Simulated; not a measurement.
From a trial cell to the properties of AlB2-type LaHg₂

**The experiment.** The Crystallography Open Database holds a cell as deposited of hexagonal LaHg2 (space group P6/mmm), temperature not stated (1951): a, c = 4.958, 3.640 Å, 25.83 Å³/atom.

The computed numbers are results of PBEsol, scalar-relativistic (no spin polarisation) in a plane-wave PAW code at 420 eV, 8×8×8 k-mesh, Gaussian smearing of 0.05 eV. The datasets are the program's generated set soft_2.

The start was a prototype's sites filled with these elements; the Crystallography Open Database holds the compound in this structure.

Starting cell, 1 % over the database's volume:

```xyz
3
Lattice="4.3702 0.0000 0.0000 -2.1851 3.7847 0.0000 0.0000 0.0000 4.7319" Properties=species:S:1:pos:R:3 pbc="T T T"
La    0.0000    0.0000    0.0000
Hg    0.0000    2.5231    2.3659
Hg    2.1851    1.2616    2.3659
```

The runs in order:

```csv
run,level,k-mesh,kind,V (Å³/atom),P (GPa),E − E(final) (meV/atom),gap on the mesh (eV)
1,PBEsol,8×8×8,cell and atoms relaxed,25.11,0.0,0.0,metal
```

Cell and atoms are those of this level's equilibrium.

The final structure (symmetry read at 0.01 Å). It takes space group P6/mmm (No. 191, hexagonal). Conventional cell: a = 5.003 Å, b = 5.003 Å, c = 3.475 Å, α = 90.00°, β = 90.00°, γ = 120.00°. Around La (site symmetry 6/mmm) lie 12 Hg at 3.37 Å and 2 La at 3.48 Å. Hg (site symmetry -6m2) is surrounded by 3 Hg at 2.89 Å. (Neighbours are counted to 15 % beyond the shortest distance.)

- At the final geometry the gap, band path included, is zero (metallic).
- The equation of state gives B0 = 59 GPa.
- Against the elements' standard states, run alike and uncorrected, the formation energy is -0.59 eV/atom.
- The runs in the table took roughly 4 core-minutes.

**Why it comes out so.**

With 51 valence electrons in the calculation's cell and no magnetic order, the bands, two electrons each, can't all be full or empty: band theory demands a metal. (Only strong correlation, outside this picture, could make a Mott insulator of it.)

**Against experiment.** PBEsol gives 5.003, 3.475 Å and 25.11 Å³/atom, −2.8 % in volume (−0.9 % in length) from the database's cell. The axes miss by +0.9 %, −4.5 %, so errors cancel in the volume. PBEsol was built to cure PBE's overestimate of volumes, and the static lattice lacks thermal expansion. Spin–orbit coupling, left out, also moves the volume of such heavy elements' compounds. The database's entry may also be off.

Scalar-relativistic only: spin–orbit splittings of the heavy atoms' levels are missing.

Hardware used for the timed run behind this: 4 threads of Arm Neoverse N1. The host was shared with other jobs. The program was a development build.
